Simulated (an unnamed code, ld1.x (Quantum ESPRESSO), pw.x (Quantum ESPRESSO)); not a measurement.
## From atom to crystal: RRKJ potential for ruthenium

- Element: ruthenium (Ru)
- Generator: ld1.x (Quantum ESPRESSO) 7.5
- Type: norm-conserving RRKJ (Kleinman–Bylander form)
- Functional: PBE
- Relativity: scalar-relativistic
- Frozen core: [Kr]
- Valence charge: 8
- Reference configuration: 4d7 5s1 5p0
- Partial waves: 5s (bound): rc 2.70 bohr; 5p (bound, empty): rc 3.30 bohr; 4d (bound): rc 2.05 bohr
- Local potential: the d channel
- Core correction: none
- rho0: 0.001

Atomic tests: cutoffs needed: 45 Ry and 50 Ry (the cutoffs (Ry, on a coarse ladder) from which the occupation-weighted sum of valence levels, in a spherical-Bessel basis at the reference potential, stays within 10 and 1 mRy of its value at 400 Ry); ghost test: ghost states, extra bound levels that the all-electron valence spectrum of the same l lacks: s at -81.3 eV, p at -24.5 eV; a true bound ghost makes a file unfit for plane-wave use (spherical-Bessel basis up to 400 Ry, 20 bohr box); configuration tests: 1 of 7 tests not solved or not reliable.

Crystal test: fcc Ru in pw.x 7.5, no spin, 15³ k-points, Fermi–Dirac smearing 0.01 Ry, cutoffs 60/240 Ry. The reference is all-electron LAPW (unnamed code) with the same functional, mesh and smearing; V0 and B0 come from Birch–Murnaghan fits to the pressures at five volumes. Errors are pseudo minus all-electron; Δ is the rms difference of the E(V) curves that follow from these fits, minima aligned, over ±6 % about the mean V0. Mesh and smearing are coarse, so the numbers serve the comparison and aren't converged zero-temperature values; the lattice is a test structure that the element need not adopt.

| V (Å³/atom) | P all-electron (GPa) | P pseudo (GPa) |
| --- | --- | --- |
| 13.123 | 18.67 | 108.51 |
| 13.469 | 9.10 | 95.49 |
| 13.814 | 0.83 | 83.77 |
| 14.159 | -6.32 | 73.21 |
| 14.505 | -12.49 | 63.68 |

All-electron: a0 = 3.812 Å (V0 = 13.85 Å³/atom), B0 = 303.1 GPa.

Pseudopotential: mean pressure error (GPa): +82.97. The pressure does not cross zero within the volumes sampled, so no fit is given. The largest radius (3.30 bohr) exceeds half the bond length (2.54 bohr), so the spheres overlap, which is one possible source of error among others. This is a poor potential for the solid. Note: ghost states, extra bound levels that the all-electron valence spectrum of the same l lacks: s at -81.3 eV, p at -24.5 eV. A true bound ghost makes a file unfit for plane-wave use. Atomic configuration tests: 1 of 7 tests not solved or not reliable.

At the middle volume, how do free energy and pressure move when the wave cutoff is lowered (ecutrho kept at four times it)?

| cutoff (Ry) | shift of F (meV/atom) | shift of P (GPa) |
| --- | --- | --- |
| 27 | +2364.6 | -122.30 |
| 36 | +283.6 | -9.41 |
| 48 | +101.9 | +0.04 |

Input at the middle volume:

```
&control
  calculation='scf', prefix='x', pseudo_dir='./', outdir='./tmp', tstress=.true., disk_io='none'
/
&system
  ibrav=0, nat=1, ntyp=1, ecutwfc=60, ecutrho=240, nbnd=11,
  occupations='smearing', smearing='fd', degauss=0.01
/
&electrons
  conv_thr=1e-09, mixing_beta=0.4, electron_maxstep=70
/
ATOMIC_SPECIES
Ru 1.0 Ru.UPF
CELL_PARAMETERS angstrom
  0.00000000 1.90442183 1.90442183
  1.90442183 0.00000000 1.90442183
  1.90442183 1.90442183 0.00000000
ATOMIC_POSITIONS crystal
Ru 0.0000 0.0000 0.0000
K_POINTS automatic
15 15 15 0 0 0
```

```bash
pw.x < Ru.scf.in > Ru.scf.out
```

Lines of the output:

```
Message from routine setup:
     using ibrav=0 with symmetry is DISCOURAGED, use correct ibrav instead
     lattice parameter (alat)  =       5.0895  a.u.
     unit-cell volume          =      93.2215 (a.u.)^3
     number of electrons       =         8.00
     number of Kohn-Sham states=           11
     kinetic-energy cutoff     =      60.0000  Ry
     charge density cutoff     =     240.0000  Ry
     scf convergence threshold =      1.0E-09
     Exchange-correlation= PBE
     number of k points=   120  Fermi-Dirac smearing, width (Ry)=  0.0100
     iteration #  1     ecut=    60.00 Ry     beta= 0.40
     total energy              =     -41.20181544 Ry
     estimated scf accuracy    <      22.59242917 Ry
     iteration #  2     ecut=    60.00 Ry     beta= 0.40
     total energy              =     -44.18198038 Ry
     estimated scf accuracy    <       3.02484263 Ry
     iteration #  3     ecut=    60.00 Ry     beta= 0.40
     total energy              =     -44.30471723 Ry
     estimated scf accuracy    <       0.39851317 Ry
     iteration #  4     ecut=    60.00 Ry     beta= 0.40
     total energy              =     -44.30478238 Ry
     estimated scf accuracy    <       0.70547393 Ry
     iteration #  5     ecut=    60.00 Ry     beta= 0.40
     total energy              =     -44.37226281 Ry
     estimated scf accuracy    <       0.00504939 Ry
     iteration #  6     ecut=    60.00 Ry     beta= 0.40
     total energy              =     -44.36631122 Ry
     estimated scf accuracy    <       0.02211439 Ry
     iteration #  7     ecut=    60.00 Ry     beta= 0.40
     total energy              =     -44.37078193 Ry
     estimated scf accuracy    <       0.00436753 Ry
     iteration #  8     ecut=    60.00 Ry     beta= 0.40
     total energy              =     -44.37047989 Ry
     estimated scf accuracy    <       0.00251677 Ry
     [... 6 iterations left out ...]
     iteration # 15     ecut=    60.00 Ry     beta= 0.40
     total energy              =     -44.37052132 Ry
     estimated scf accuracy    <       0.00000004 Ry
     iteration # 16     ecut=    60.00 Ry     beta= 0.40
     total energy              =     -44.37052133 Ry
     estimated scf accuracy    <       0.00000009 Ry
     iteration # 17     ecut=    60.00 Ry     beta= 0.40
     total energy              =     -44.37052133 Ry
     estimated scf accuracy    <          8.2E-09 Ry
     iteration # 18     ecut=    60.00 Ry     beta= 0.40
     total energy              =     -44.37052133 Ry
     estimated scf accuracy    <          8.2E-09 Ry
     iteration # 19     ecut=    60.00 Ry     beta= 0.40
     total energy              =     -44.37052133 Ry
     estimated scf accuracy    <          8.0E-09 Ry
     iteration # 20     ecut=    60.00 Ry     beta= 0.40
     total energy              =     -44.37052133 Ry
     estimated scf accuracy    <       0.00000001 Ry
     iteration # 21     ecut=    60.00 Ry     beta= 0.40
     total energy              =     -44.37052133 Ry
     estimated scf accuracy    <          8.5E-09 Ry
     iteration # 22     ecut=    60.00 Ry     beta= 0.40
     the Fermi energy is    16.9793 ev
!    total energy              =     -44.37052133 Ry
     estimated scf accuracy    <          1.6E-10 Ry
     smearing contrib. (-TS)   =      -0.02073251 Ry
     The total energy is F=E-TS. E is the sum of the following terms:
     one-electron contribution =      -3.09864806 Ry
     hartree contribution      =       8.03110361 Ry
     xc contribution           =      -8.51472974 Ry
     ewald contribution        =     -40.76751463 Ry
     convergence has been achieved in  22 iterations
          total   stress  (Ry/bohr**3)                   (kbar)     P=      837.66
     Message from routine punch:
     Nothing written, as per user request (disk_io='none')
```

The run at the middle volume (120 k-points, 22 iterations) took about 21 s on one core of a shared host (Neoverse-V1, 32 threads, 247 GiB, load 16).
